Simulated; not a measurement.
The calculation used an electronic-structure code, DFT PBE, scalar-relativistic, plane waves, PAW. Settings: cutoff 420 eV, Γ-centred meshes spaced at most about 0.3 Å⁻¹, and about 0.25 Å⁻¹ or finer for metals (2π included), Gaussian smearing. No spin polarisation.

All energies are static (0 K, no zero-point motion).

Question: Order these relaxed structures of Hf4H3 by energy, lowest first, with the energy over the lowest of them.
1.

```
Hf H
1.0
     1.60741    0.92804   10.82301
    -1.60741    0.92804   10.82301
     0.00000   -1.85608   10.82301
Hf H
4 3
Direct
  0.12674 0.12674 0.12674
  0.87326 0.87326 0.87326
  0.29286 0.29286 0.29286
  0.70713 0.70713 0.70713
  0.23141 0.23141 0.23141
  0.76859 0.76859 0.76859
  0.00000 0.00000 0.00000
```

2.

```
Hf H
1.0
     4.64273    0.00000    0.00000
     0.00000    4.64273    0.00000
     0.00000    0.00000    4.64273
Hf H
4 3
Direct
  0.73895 0.73895 0.73895
  0.26105 0.26105 0.73895
  0.26105 0.73895 0.26105
  0.73895 0.26105 0.26105
  0.00000 0.00000 0.50000
  0.50000 0.00000 0.00000
  0.00000 0.50000 0.00000
```

3.

```
Hf H
1.0
     4.59735    0.00000    0.00000
     0.00000    4.59735    0.00000
     0.00000    0.00000    4.68955
Hf H
4 3
Direct
  0.25614 0.25614 0.26073
  0.74386 0.74386 0.26073
  0.74386 0.25614 0.73927
  0.25614 0.74386 0.73927
  0.00000 0.00000 0.00000
  0.00000 0.00000 0.50000
  0.50000 0.50000 0.00000
```

Answer: 3 (0 meV/atom), 2 (44 meV/atom), 1 (107 meV/atom). Forms: cell 3 P-42m; cell 2 P-43m; cell 1 R-3m. Counting H atoms around Hf (those within 1.25 times the shortest such distance or 1.15 times the sum of covalent radii, 1.27 where that leaves under three; a plus sign parts nearer from farther groups; a slash parts the counts of unlike sites): cell 3 has Hf 3; cell 2 has Hf 3; cell 1 has Hf 3/1+3. All come from invented guesses.

These runs have no spin–orbit coupling, which can matter for Hf. With hydrogen, zero-point motion can shift such differences by 10 meV/atom or more. Cells relaxed within their symmetry can be saddle points. Some types were kept out of the candidates beforehand, so the set may lack a known form.
